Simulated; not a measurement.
Method: DFT PBE, scalar-relativistic, plane waves, PAW. Settings: cutoff 420 eV, Γ-centred meshes spaced at most about 0.3 Å⁻¹, and about 0.25 Å⁻¹ or finer for metals (2π included), Gaussian smearing. No spin polarisation.

Each guess is relaxed in cell and atoms at zero pressure, on a coarse mesh first where it starts far from rest and then on a converged one. The steps can't lower the symmetry of the start, but it can rise. Energies are static (0 K, no zero-point motion).

Two unrelaxed guesses for LuTlAu₄:

A.

```yaml
crystal:
  lattice:
    - [0.00000, 4.06836, 4.06836]
    - [4.06836, 0.00000, 4.06836]
    - [4.06836, 4.06836, 0.00000]
  atoms:
    - { symbol: Lu, position: [0.25000, 0.25000, 0.25000] }
    - { symbol: Tl, position: [0.75000, 0.75000, 0.75000] }
    - { symbol: Au, position: [0.08536, 0.08536, 0.08536] }
    - { symbol: Au, position: [0.08536, 0.08536, 0.74392] }
    - { symbol: Au, position: [0.08536, 0.74392, 0.08536] }
    - { symbol: Au, position: [0.74392, 0.08536, 0.08536] }
```

B.

```yaml
crystal:
  lattice:
    - [0.00000, 4.01027, 4.01027]
    - [4.01027, 0.00000, 4.01027]
    - [4.01027, 4.01027, 0.00000]
  atoms:
    - { symbol: Lu, position: [0.00000, 0.00000, 0.00000] }
    - { symbol: Tl, position: [0.75000, 0.75000, 0.75000] }
    - { symbol: Au, position: [0.87339, 0.37554, 0.37554] }
    - { symbol: Au, position: [0.37554, 0.37554, 0.37554] }
    - { symbol: Au, position: [0.37554, 0.87339, 0.37554] }
    - { symbol: Au, position: [0.37554, 0.37554, 0.87339] }
```

Question: Where do they end, and which end is lower?

Answer: B ends lower, by 0.52 eV/atom. A: F-43m at 22.4 Å³/atom → F-43m at 43.7 Å³/atom; B: F-43m at 21.5 Å³/atom → F-43m at 20.9 Å³/atom. Counting all near atoms (those within 1.25 times the shortest distance at each site; a plus sign parts nearer from farther groups), the end of A has Lu 4, Tl 12+6, Au 4 and the end of B has Lu 16, Tl 16, Au 6+6. End of A. Conventional cell: a = 10.164 Å. Around Lu lie 4 Au at 2.68 Å; Tl has 12 Au at 4.16 Å (long against the sum of covalent radii); around Au lie 1 Lu at 2.68 Å, 3 Au at 2.81 Å and 3 Tl at 4.16 Å. End of B. Conventional cell: a = 7.944 Å. Lu is surrounded by 12 Au at 3.29 Å and 4 Tl at 3.44 Å; Tl has 12 Au at 3.29 Å and 4 Lu at 3.44 Å; around Au lie 6 Au at 2.80–2.81 Å, 3 Lu at 3.29 Å and 3 Tl at 3.29 Å.

Ends held by symmetry can be saddle points. These runs have no spin–orbit coupling, which can matter for Au and Tl.
